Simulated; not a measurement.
All numbers below come from DFT PBE, scalar-relativistic, plane waves, PAW. Settings: cutoff 420 eV, Γ-centred meshes spaced at most about 0.3 Å⁻¹, and about 0.25 Å⁻¹ or finer for metals (2π included), Gaussian smearing. No spin polarisation.

Each guess is relaxed in cell and atoms at zero pressure, on a coarse mesh first where it starts far from rest and then on a converged one. The steps can't lower the symmetry of the start, but it can rise. Energies are static (0 K, no zero-point motion).

Two unrelaxed guesses for Zn₂SbO₃:

A.

```xyz
6
Lattice="3.4116 0.0000 0.0000 0.0000 4.3163 0.0000 0.0000 0.0000 6.3418" Properties=species:S:1:pos:R:3 pbc="T T T"
Zn    1.7058    3.1114    3.1709
Zn    1.7058    1.2049    3.1709
Sb    0.0000    0.0000    3.1709
O     0.0000    2.1582    4.3671
O     0.0000    2.1582    1.9747
O     1.7058    0.0000    3.1709
```

B.

```xyz
6
Lattice="2.6058 1.5045 4.1350 -2.6058 1.5045 4.1350 0.0000 -3.0090 4.1350" Properties=species:S:1:pos:R:3 pbc="T T T"
Zn    0.0000    0.0000    7.8126
Zn    0.0000    0.0000    4.5923
Sb    0.0000    0.0000    0.0000
O    -1.3029    0.7522    2.0675
O     1.3029    0.7522    2.0675
O     0.0000   -1.5045    2.0675
```

Question: Which guess leads to the lower structure, and by how much?

Answer: B ends lower, by 0.84 eV/atom. A: Pmmm at 15.6 Å³/atom → Pmmm at 17.9 Å³/atom; B: R-3m at 16.2 Å³/atom → R-3m at 13.6 Å³/atom. Counting O atoms around Sb and Zn (those within 1.25 times the shortest such distance or 1.15 times the sum of covalent radii, 1.27 where that leaves under three; a plus sign parts nearer from farther groups; the shortest distance is added where it exceeds 1.18 times the sum of covalent radii), the end of A has Zn 1, Sb 2+4 from 2.5 Å and the end of B has Zn 3 from 2.3 Å, Sb 6. The end of A holds O–O pairs (shortest 1.31 Å, as in superoxide); in the end of B the shortest O–O distance is 2.97 Å. End of A. Conventional cell: a = 3.468 Å, b = 5.062 Å, c = 6.119 Å. Zn has 1 O at 1.90 Å and 1 Zn at 2.31 Å; Sb is surrounded by 2 O at 2.53 Å and 4 O at 3.13 Å; O on a site of symmetry 2mm has 1 O at 1.31 Å; 1 more site not described. End of B. Conventional cell: a = 5.942 Å, c = 7.978 Å. Zn has 3 O at 2.29 Å, 1 Zn at 2.30 Å and 1 Sb at 2.84 Å; Sb is surrounded by 6 O at 2.17 Å and 2 Zn at 2.84 Å; around O lie 2 Sb at 2.17 Å and 2 Zn at 2.29 Å.

Ends held by symmetry can be saddle points. Neither end is the lowest form computed: that has space group P-4m2 (No. 115) and lies 7 meV/atom below the better end. These runs have no spin–orbit coupling, which can matter for Sb. In R-3m, Pmmm an odd number of electrons in the primitive cell allows no gap without spin; a larger cell or a magnetic state could open one. Some structure types and database cells were kept out of the candidates from the start, so a known form may be missing.
